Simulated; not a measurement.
Structure optimisation: iron, simple cubic

Level of theory: DFT, LDA (PW92), plane waves (420 eV) with PAW, scalar-relativistic. The PAW files were generated under PBE, with cores re-solved for the functional.

k-point mesh 13×13×13, Fermi-Dirac smearing 0.1 eV, no spin polarisation. Cell and atoms relax.

Starting structure:

```yaml
crystal:
  lattice:
    - [2.3342634294, 0.0, 0.0]
    - [0.0, 2.3342634294, 0.0]
    - [0.0, 0.0, 2.3342634294]
  atoms:
    - { symbol: Fe, position: [0.0, 0.0, 0.0] }
hamiltonian:
  xc: lda
  pseudopotentials:
    kind: paw
    paw:
      Fe: "pseudopotentials/Fe.paw"
basis:
  ecutwfc: 420
  fft_grid_basis: typed
kpoints:
  mp_grid: { grid: [13, 13, 13], shift: [0, 0, 0] }
magnetization:
  spin_polarized: false
scf:
  occupations: { method: fermi_dirac, width: 0.1 }
relax:
  max_steps: 60
  f_tol: 0.01
  cell: {}
```

Problem. The pressure at the start is -28.1 GPa. By how much does the volume change?

Solution. From 12.72 to 10.84 Å³ per atom, -14.8 %. The final cell has a = 2.213 Å.

Problem. How much energy does the relaxation gain?

Solution. 191.2 meV per atom.

Path of the relaxation (the plane waves are chosen anew near the end, which can shift the energy a little):

```csv
step,E − E(final) (meV/atom),V (Å³/atom),P (GPa),max force (eV/Å)
0,191.22,12.719,-28.12,0.000
1,31.36,11.543,-13.70,0.000
2,2.64,10.612,5.64,0.000
3,-1.08,10.842,-0.01,0.000
4,0.01,10.842,-0.08,0.000
5,0.00,10.838,0.00,0.000
6,0.00,10.838,0.00,0.000
```

Spin polarisation is off here; a magnetic state may lie lower.

Cost: the run behind this took 3.8 s (wall time) on 2 threads of Arm Neoverse V1. The host was shared, and the program was a development build.
